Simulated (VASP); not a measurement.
# From an unnamed-code input to VASP: HgS (zincblende)

Unnamed-code input

```yaml
crystal:
  lattice:
    - [0.0, 2.9651863022, 2.9651863022]
    - [2.9651863022, 0.0, 2.9651863022]
    - [2.9651863022, 2.9651863022, 0.0]
  atoms:
    - { symbol: Hg, position: [0.0, 0.0, 0.0] }
    - { symbol: S, position: [0.25, 0.25, 0.25] }
kpoints:
  mp_grid: { grid: [8, 8, 8] }
  band_path:
    path:
      - [0.0, 0.0, 0.0]
      - [0.5, 0.0, 0.5]
      - [0.5, 0.25, 0.75]
      - [0.375, 0.375, 0.75]
      - [0.5, 0.5, 0.5]
      - [0.625, 0.25, 0.625]
    npoints: 1
hamiltonian:
  xc: pbe
scf:
  occupations: { method: fermi_dirac, width: 0.02 }
  n_extra_bands: 8
magnetization:
  noncollinear: true
  spin_orbit: true
output:
  forces: true
  stress: true
  eigenvalues: true
```

Question: Translate this input to VASP.

Answer: 

INCAR

```
NELM = 120
LASPH = .TRUE.
NSW = 0
SIGMA = 0.02
IBRION = -1
NBANDS = 29
PREC = Accurate
MAGMOM = 0.0 0.0 0.0 0.0 0.0 0.0
ISMEAR = -1
LWAVE = .FALSE.
EDIFF = 1E-7
GGA_COMPAT = .FALSE.
LREAL = .FALSE.
LCHARG = .FALSE.
LSORBIT = .TRUE.
GGA = PE
ENCUT = 520
ISIF = 2
```

KPOINTS

```
KPOINTS created by Atomic Simulation Environment
0
Gamma
8 8 8
0 0 0
```

KPOINTS_OPT

```
special points
6
Reciprocal
0.0000000000 0.0000000000 0.0000000000 1
0.5000000000 0.0000000000 0.5000000000 1
0.5000000000 0.2500000000 0.7500000000 1
0.3750000000 0.3750000000 0.7500000000 1
0.5000000000 0.5000000000 0.5000000000 1
0.6250000000 0.2500000000 0.6250000000 1
```

POSCAR

```
Hg S
 1.0000000000000000
    -0.0000000000000000    2.9651863022279592    2.9651863022279592
     2.9651863022279592    0.0000000000000000    2.9651863022279592
     2.9651863022279592    2.9651863022279592    0.0000000000000000
 Hg  S
   1   1
Cartesian
  0.0000000000000000 -0.0000000000000000  0.0000000000000000
  1.4825931511139794  1.4825931511139794  1.4825931511139794
```

VASP ran with the recommended PBE PAW datasets (18 valence electrons in the cell). Other inputs would serve too.

```csv
,unnamed code,VASP
gap between bands v and c,0.10 eV,0.11 eV
least direct gap,0.10 eV,0.11 eV
```

Each program uses its own PAW datasets. VASP's cell holds 18 valence electrons and the unnamed code's 26.

Timing: the VASP run behind this (2 atoms in its input) took 54 s (wall time) on one MPI rank of Intel Xeon 6975P-C. Command: `mpirun -np 1 vasp_ncl`. The host was shared with other jobs.
